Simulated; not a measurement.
K₂TeH₆SeO₁₀: ¹⁷O NMR of the central transition

Cell: a refined structure from the COD whose atoms were relaxed with PBE, the cell held.

Space group C2/c (No. 15); a = 11.5360, b = 6.4270, c = 13.8980 Å, β = 105.95°.

| site | Wyckoff | site symmetry | x | y | z |
| --- | --- | --- | --- | --- | --- |
| K | 8f | 1 | 0.6501 | 0.6953 | 0.1389 |
| Te | 4d | -1 | 0.2500 | 0.2500 | 0.5000 |
| H7 | 8f | 1 | 0.6604 | 0.8010 | 0.6395 |
| H11 | 8f | 1 | 0.1064 | 0.0119 | 0.3918 |
| H15 | 8f | 1 | 0.5922 | 0.0182 | 0.4315 |
| Se | 4e | 2 | 0.5000 | 0.7867 | 0.7500 |
| O21 | 8f | 1 | 0.2320 | 0.2184 | 0.6354 |
| O25 | 8f | 1 | 0.5968 | 0.6067 | 0.4470 |
| O29 | 8f | 1 | 0.6683 | 0.0183 | 0.4876 |
| O33 | 8f | 1 | 0.6191 | 0.6379 | 0.8000 |
| O37 | 8f | 1 | 0.4650 | 0.9348 | 0.8372 |

One atom of each set is listed; the run and its k-mesh use a cell of 40 atoms with edges of 6.60, 6.60, 13.90 Å.

Method: Kohn–Sham DFT, r2SCAN, plane waves and PAW, scalar-relativistic, 500 eV cutoff, Γ-centred 4×4×2 k-points, Fermi–Dirac smearing 0.02 eV.

¹⁷O has I = 5/2 and Q = -25.58 mb (Pyykkö 2018); at 9.4 T its Larmor frequency is ν₀ = 54.3 MHz. Only the quadrupole interaction is simulated: positions count from each site's isotropic chemical shift, and shift anisotropy, dipolar and J coupling are left out.

(1) What does the ¹⁷O spectrum (static powder) show for each site?

Answers

(1) 

| site | first shell | C_Q (MHz) | η | P_Q (MHz) | δ_QIS (ppm) | breadth (kHz) |
| --- | --- | --- | --- | --- | --- | --- |
| O21 | 1 H at 1.00 Å, 1 Te at 1.96 Å, angle 108°; also 2 K at 2.83–3.11 Å | 8.18 | 0.78 | 8.97 | -164 | 65.8 |
| O25 | 1 H at 1.01 Å, 1 Te at 1.95 Å, angle 107°; also 2 K at 2.83–3.22 Å | 7.96 | 0.81 | 8.80 | -158 | 63.6 |
| O29 | 1 H at 1.00 Å, 1 Te at 1.95 Å, angle 112°; also 2 K at 2.85–3.29 Å | 7.91 | 0.89 | 8.88 | -161 | 65.3 |
| O33 | 1 Se at 1.66 Å; also 1 H at 1.64 Å, 2 K at 2.78–3.19 Å | -11.0 | 0.07 | 11.0 | -246 | 73.8 |
| O37 | 1 Se at 1.68 Å; also 2 H at 1.71–1.79 Å, 1 K at 2.79 Å | -10.8 | 0.10 | 10.8 | -238 | 73.1 |

δ_QIS = −(ν_Q²/30ν₀²)[I(I+1) − 3/4](1 + η²/3) × 10⁶ ppm with ν_Q = 3|C_Q|/[2I(2I−1)]; it falls as 1/B₀² in ppm, and the breadth as 1/B₀ in kHz.

At O33 and O37 V_zz points along its bond to Se (within 2°) in each case.

The largest force is 0.7 eV/Å, so the atoms aren't at the calculated equilibrium and relaxing them would move these values. Without spin–orbit coupling the gradients at and beside Te can be off by some per cent, at some sites by more. The entry's hydrogen positions were far off; the other atoms hardly move on relaxation.

Hardware: 4 threads of Arm Neoverse V1 (aarch64; 8 cores open to the job, memory cap 8.0 GiB, no GPU), a shared host with a load of 0.3 a core. Wall time 73 s, CPU time 4.7 min, peak memory 3.6 GiB.
